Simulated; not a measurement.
Method: DFT PBE, scalar-relativistic, plane waves, PAW. Settings: cutoff 420 eV, Γ-centred meshes spaced at most about 0.3 Å⁻¹, and about 0.25 Å⁻¹ or finer for metals (2π included), Gaussian smearing. Collinear spin in cells that started with moments and kept them past the coarse steps, no spin elsewhere.

Each of these unrelaxed guesses is relaxed in cell and atoms within its symmetry. A guess keeps its type if space group and coordination stay and the shape of the cell changes little (axis ratios within about 15 %, angles within 6°); the volume may change.

1. ZnSi3N

```
Zn Si N
1.0
     4.29311    0.00000    0.00000
    -2.14656    3.71795    0.00000
     0.00000    0.00000    5.39428
Zn Si N
1 3 1
Direct
  0.66667 0.33333 0.00000
  0.33333 0.66667 0.50000
  0.33333 0.66667 0.00000
  0.00000 0.00000 0.50000
  0.66667 0.33333 0.50000
```

2. ZnSi2N

```
Zn Si N
1.0
     2.34113   -4.22508    0.00000
     2.34113    4.22508    0.00000
     0.00000    0.00000    3.04048
Zn Si N
1 2 1
Direct
  0.00000 0.00000 0.00000
  0.67184 0.32816 0.50000
  0.32816 0.67184 0.50000
  0.50000 0.50000 0.00000
```

3. CdO5 (collinear spin from parallel moments)

```
Cd O
1.0
     4.74481    0.00000    0.00000
    -2.37241    4.10913    0.00000
     0.00000    0.00000    4.33168
Cd O
1 5
Direct
  0.00000 0.00000 0.50000
  0.00000 0.66789 0.00000
  0.33333 0.66667 0.50000
  0.66789 0.00000 0.00000
  0.66667 0.33333 0.50000
  0.33211 0.33211 0.00000
```

4. MgZn2S3

```
Mg Zn S
1.0
     3.80802    0.00000    0.00000
    -1.90401    3.29784    0.00000
     0.00000    0.00000    9.32771
Mg Zn S
1 2 3
Direct
  0.00000 0.00000 0.00000
  0.33333 0.66667 0.66667
  0.66667 0.33333 0.33333
  0.66667 0.33333 0.83333
  0.00000 0.00000 0.50000
  0.33333 0.66667 0.16667
```

Problem. Which keep their type?

Solution. Guesses 1, 3 and 4 keep their type.

| guess | kept | start group | end group | V start (Å³/atom) | V end | b/a and c/a, end over start | nearest neighbours start | nearest neighbours end |
| --- | --- | --- | --- | --- | --- | --- | --- | --- |
| 1 | yes | P-6m2 | P-6m2 | 17.2 | 14.9 | 1.00, 0.94 | N 8, Si 5/6/8, Zn 5 | N 8, Si 5/6/8, Zn 5 |
| 2 | no | Cmmm | Cmmm | 15.0 | 12.1 | 0.80, 0.85 | N 6, Si 2, Zn 2 | N 4, Si 2, Zn 8 |
| 3 | yes | P-62m | P-62m | 14.1 | 11.1 | 1.00, 1.04 | Cd 12, O 12 | Cd 12, O 12 |
| 4 | yes | P-3m1 | P-3m1 | 19.5 | 17.1 | 1.00, 1.00 | Mg 6, S 6, Zn 6 | Mg 6, S 6, Zn 6 |

Neighbours count within 15 % of an atom's shortest distance; end groups are read at 0.02 Å (0.05 Å in metals).

In ZnSi2N Cmmm an odd number of electrons in the primitive cell allows no gap without spin; a larger cell or a magnetic state could open one. Another magnetic order may lie lower. Cells relaxed within their symmetry can be saddle points.

In counts of neighbours, a slash parts the counts of unlike sites.

Timing: 4 of the runs behind this (PBE cell relaxation; inputs of 4 to 6 atoms) took 40 s to 6 min of wall time each, on one thread of Intel Xeon at 2.7 GHz. Launch command: `dft run input.yaml --threads 1 --pin off --max-ram 2560MiB --backend cpu --events-out ev --progress --plain --runs-dir out`. The hosts were shared, and the program was a development build.
